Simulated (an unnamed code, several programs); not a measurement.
BeCdO₂ as one 4-atom ordering (P3m1) on the wurtzite lattice, relaxed with PBE in the unnamed code (plane waves, PAW): it is trigonal, P3m1 (No. 156); conventional cell a = 3.086 Å, c = 5.482 Å, 11.31 Å³ an atom. Be has 4 O at 1.56–1.86 Å; Cd has 4 O at 2.16 Å; O has 1 Be at 1.56 Å and 3 Cd at 2.16 Å; O has 3 Be at 1.86 Å and 1 Cd at 2.16 Å. The cell was then scaled with its shape and fractional coordinates held, which makes it stiffer than a relaxed compression. No spin polarisation. The prototype was imposed, so other structures may be more stable.

```tsv
V (Å³/atom)	E (meV/atom)
10.627	19.71
10.966	4.65
11.306	0.00
11.984	15.90
```

(1) Pass a cubic E = c₀ + c₁u + c₂u² + c₃u³, with u = V − 11.221 Å³, through these points.

(2) Where is the minimum, and what bulk modulus follows?

(3) Predict the energy and the pressure at the withheld volume, 11.645 Å³.

Answers

(1) c₀ = 0.26, c₁ = -6.493, c₂ = 40.323, c₃ = -6.4948 (meV and Å³).

(2) dE/du = 0 at u = +0.082, so V₀ = 11.30 Å³. B = V₀ d²E/dV² = 11.30 × (2c₂ + 6c₃u) = 11.30 × 77.444 = 875 meV/Å³, and 1 meV/Å³ is 0.16022 GPa: 140 GPa. A third-order Birch-Murnaghan fit to all five points gives 11.31 Å³ and 139 GPa.

(3) With u = +0.424: E ≈ 4.26 meV and P = −dE/dV ≈ -3.88 GPa. The run gives 4.16 meV and, from its stress, -3.85 GPa.

Cost: 5 of the runs behind this (PBE single point; inputs of 4 atoms) took 3.6 to 3.8 s of wall time each (median 3.6 s), on 2 threads of Arm Neoverse N1. Launch command: `dft run input.yaml --threads 2 --pin off --max-ram 2764MiB --backend cpu --events-out ev --progress --plain --runs-dir out`. The hosts were shared, and the unnamed code was a development build.
